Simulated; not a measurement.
## Equation of state of scandium, omega (AlB2-type)

These are results of DFT, revPBE, plane waves (420 eV) with PAW, scalar-relativistic, not measurements. (PAW data from PBE, frozen cores regenerated.)

The cell is scaled uniformly from the relaxed one, with fractional coordinates and shape fixed. Energies are extrapolated to zero smearing, pressures are those at the given smearing. Magnetic state: spin not included.

```
V (Å³/atom)  E − E₀ (meV/atom)  P (GPa)
     22.254               64.3     7.82
     23.265               25.9     4.74
     24.277                5.5     2.15
     25.288                0.1    -0.03
     26.300                7.3    -1.85
     27.312               25.1    -3.39
     28.323               51.8    -4.68
```

(1) Fit a third-order Birch-Murnaghan equation.

Results:

(1) V₀ = 25.19 Å³/atom, B₀ = 50 GPa, B₀′ = 3.3.

Run times: 7 timed runs behind this (revPBE equation of state; inputs of 3 atoms) took 2.4 to 4.6 s of wall time each (median 3.2 s), on 2 threads (processor not recorded). The program was a development build.
